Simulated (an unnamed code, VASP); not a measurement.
**Ni in VASP and in the unnamed code**

File INCAR:

```
SYSTEM = Ni
PREC = Accurate ; ENCUT = 520
EDIFF = 1E-7 ; ISMEAR = -1
SIGMA = 0.1 ; LREAL = .False.
LASPH = .True. ; NELM = 80
ALGO = Normal ; ISIF = 2
LWAVE = .False. ; LCHARG = .True.
LELF = .True. ; LVHAR = .True.
NBANDS = 11
```

File KPOINTS:

```
Automatic mesh
0
Gamma
  18 18 18
  0 0 0
```

POSCAR

```
Ni
1.0
   -1.4126263127      1.4126263127      1.4126263127
    1.4126263127     -1.4126263127      1.4126263127
    1.4126263127      1.4126263127     -1.4126263127
Ni
1
Direct
    0.0000000000      0.0000000000      0.0000000000
```

Input for the unnamed code:

```yaml
crystal:
  lattice:
    - [-1.4126263127, 1.4126263127, 1.4126263127]
    - [1.4126263127, -1.4126263127, 1.4126263127]
    - [1.4126263127, 1.4126263127, -1.4126263127]
  atoms:
    - { symbol: Ni, position: [0.0, 0.0, 0.0] }
hamiltonian:
  xc: lda
  pseudopotentials:
    kind: paw
    paw:
      Ni: "pseudopotentials/Ni.paw"
basis:
  ecutwfc: 420
  fft_grid_basis: typed
kpoints:
  mp_grid: { grid: [18, 18, 18], shift: [0, 0, 0] }
magnetization:
  spin_polarized: false
scf:
  occupations: { method: fermi_dirac, width: 0.1 }
  lower_state_search: "off"
output:
  stress: true
```

Alike in both runs: task single point; functional LDA; k mesh 18 × 18 × 18; occupations fermi-dirac, width 0.1 eV; no spin polarisation.

|  | VASP | unnamed code |
| --- | --- | --- |
| version | VASP 6.6.1 | unnamed code |
| potentials or method | VASP PAW LDA potentials, release 64 (Ni) | plane waves (420 eV) with PAW, scalar-relativistic |
| plane-wave cutoff (eV) | 520 | 420 |
| valence electrons in the cell | 10 | 18 |

VASP gave:

| Property | Result |
| --- | --- |
| pressure (GPa) | -21.4 |

Q: Estimate the unnamed code's values.

A: Pressure (GPa): -21.6.

The two sets of potentials don't hold the same shells in valence. The unnamed code warned: «pseudo_functional_mismatch».

Caveats: so large a pressure means that the cell lies far from this level's equilibrium, or that cutoff or potentials fall short (VASP); the run has no spin polarisation. Spin polarisation is off, so any magnetic state and its effect on volume and gap are missing.

Cost of the runs:

|  | VASP | unnamed code |
| --- | --- | --- |
| wall time | not given | 0.9 s |
| run on | 1 core | 2 threads |
| processor | Intel Xeon 6975P-C (Granite Rapids) | Arm Neoverse V2 |
| launch command | `mpirun -np 1 vasp_std > vasp.out` | not recorded |

Each time is that of a single run on a host shared with other jobs, which can slow it. A time includes anything else that the run computed. The unnamed code was a development build. These times show the scale of the cost.
